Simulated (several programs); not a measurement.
# What each method gives for CsCl (honeycomb monolayer)

CsCl (honeycomb monolayer), relaxed with r2SCAN in the unnamed code, was computed with several methods. The sheet's in-plane cell has a = 5.708 Å, b = 5.708 Å (γ = 120.0°), and its outermost atoms lie 0.00 Å apart along the normal. Cs has 3 Cl at 3.30 Å; Cl has 3 Cs at 3.30 Å. The calculation is spin-unpolarised, and the structure need not be a phase that has been made.

```xyz
2
Lattice="5.7080 0.0000 0.0000 -2.8540 4.9433 0.0000 0.0000 0.0000 24.6000" Properties=species:S:1:pos:R:3 pbc="T T F"
Cs    0.0000    3.2955    8.2024
Cl    2.8540    1.6478    8.1976
```
Two periodic directions, a and b.

Gaps and times are for a single point on this cell. Times are rough, from shared hosts (AMD EPYC 7R13 Processor; Arm Neoverse V1; NVIDIA H100 80GB HBM3), and each method has its own mesh and cell size. PM6 (MOPAC), PM7 (MOPAC), GFN1-xTB (tblite), GFN2-xTB (tblite) treat a cluster of cells at its zone centre, which samples few k points: where these miss a band edge, the gap comes out too large for that reason alone. Gaps from k meshes are read at a limited set of points (mesh, symmetry points, PBE's band edges), so each method's own least gap may be somewhat smaller. Force fields have no electrons; where one was fitted to this phase, its volume and modulus reflect the fit. xTB and the PM methods were fitted mostly to molecules, and can miss a solid's gap by electronvolts. Minimal bases can be far off for gaps. Times of the plane-wave ladder aren't listed, since it ran on unlike processors and cards. GLLB-SC's gap includes the derivative discontinuity. d marks a direct gap, i an indirect one (no mark: not told apart), a dash a value that wasn't computed or didn't pass its checks.

| method | kind | gap (eV) | atoms computed | processor time |
| --- | --- | --- | --- | --- |
| PM7 (MOPAC) | semi-empirical | 11.46 | cluster | – |
| PM6 (MOPAC) | semi-empirical | 11.10 | cluster | – |
| ffield.eim (LAMMPS) | force field | – | 2 | – |
| GFN1-xTB (tblite) | tight binding | 1.80 | cluster | – |
| GFN2-xTB (tblite) | tight binding | 3.90 | cluster | – |
| light PBE (260 eV and a coarse mesh) | light plane-wave | 4.36 i | 2 | 3.8 s |
| LDA | semilocal | 4.40 i | 2 | – |
| PBE+SOC | semilocal | 4.34 i | 2 | – |
| PBE | semilocal | 4.36 i | 2 | – |
| PBE/single zeta (GPAW) | small basis | 4.04 i | 2 | – |
| r2SCAN | semilocal | 5.16 i | 2 | – |
| HSE06 | hybrid | 5.47 i | 2 | – |
| PBE0 | hybrid | 6.16 i | 2 | – |
| LC-ωPBE | hybrid | 9.78 i | 2 | – |
| GLLB-SC (GPAW) | model potential | 10.52 | 2 | – |
| HSE06+SOC | hybrid | 5.45 i | 2 | – |
| Hartree-Fock | exact exchange | 10.11 i | 2 | – |

Against HSE06 (5.47 eV) and with closed or daggered gaps left aside, the nearest gap at the points sampled is that of HSE06+SOC (-0.02 eV) and the farthest that of PM7 (MOPAC) (+5.99 eV). HSE06 is only a yardstick of convenience: for gaps this wide it usually falls short of measured ones, so a larger value can be the better one.

Runs without a result: ffield.eim (LAMMPS) (relaxation).

Only the rows marked +SOC include spin-orbit coupling.
